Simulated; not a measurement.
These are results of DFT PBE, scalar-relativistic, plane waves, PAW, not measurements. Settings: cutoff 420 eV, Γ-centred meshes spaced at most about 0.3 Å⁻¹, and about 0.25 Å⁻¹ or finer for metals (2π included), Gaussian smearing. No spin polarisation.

Temperature and zero-point effects are left out.

Compare these two cells of MgCd2Te3, each relaxed at this level.

A.

```xyz
6
Lattice="-2.3304 2.3304 9.8409 2.3304 -2.3304 9.8409 2.3304 2.3304 -9.8409" Properties=species:S:1:pos:R:3 pbc="T T T"
Mg    0.0000    0.0000    0.0000
Cd    0.0000    0.0000    6.5810
Cd    0.0000    0.0000   13.1007
Te    0.0000    2.3304    8.2502
Te    0.0000    2.3304    1.5907
Te    2.3304    0.0000    4.9204
```

B.

```xyz
6
Lattice="6.6799 0.0000 0.0000 -3.3400 5.7850 0.0000 0.0000 0.0000 4.9707" Properties=species:S:1:pos:R:3 pbc="T T T"
Mg    0.0000    0.0000    0.0000
Cd    0.0000    3.8567    0.0000
Cd    3.3400    1.9283    0.0000
Te    3.3400    0.0000    2.4854
Te   -1.6700    2.8925    2.4854
Te    1.6700    2.8925    2.4854
```

Question: Which is lower in energy, and by how much?

Answer: A is lower, by 0.82 eV/atom. A has Mg and Cd ordered on zinc blende sites, space group I-4m2 (No. 119), 35.6 Å³/atom and a gap of 1.10 eV on its mesh; B has space group P6/mmm (No. 191), 32.0 Å³/atom and no gap. Counting Te atoms around Cd and Mg (those within 1.25 times the shortest such distance or 1.15 times the sum of covalent radii; the shortest distance is added where it is long for a bond), A has Mg 4, Cd 4 and B has Mg 12 from 4.2 Å, Cd 6. The lower one is the more open, so pressure narrows the difference. In A, around Mg lie 4 Te at 2.82 Å; Cd is surrounded by 4 Te at 2.86–2.87 Å; Te on a site of symmetry 2mm has 2 Mg at 2.82 Å and 2 Cd at 2.87 Å; 1 more site not described. In B, around Mg lie 6 Cd at 3.86 Å and 12 Te at 4.16 Å; Cd has 6 Te at 3.15 Å, 3 Mg at 3.86 Å and 3 Cd at 3.86 Å; Te is surrounded by 4 Cd at 3.15 Å, 4 Te at 3.34 Å and 4 Mg at 4.16 Å. Both come from invented guesses.

Spin–orbit coupling, which can matter for Te, is left out. Kohn–Sham gaps at this level usually fall short of measured ones. The missing spin–orbit coupling can work the other way here. Cells relaxed within their symmetry can be saddle points.
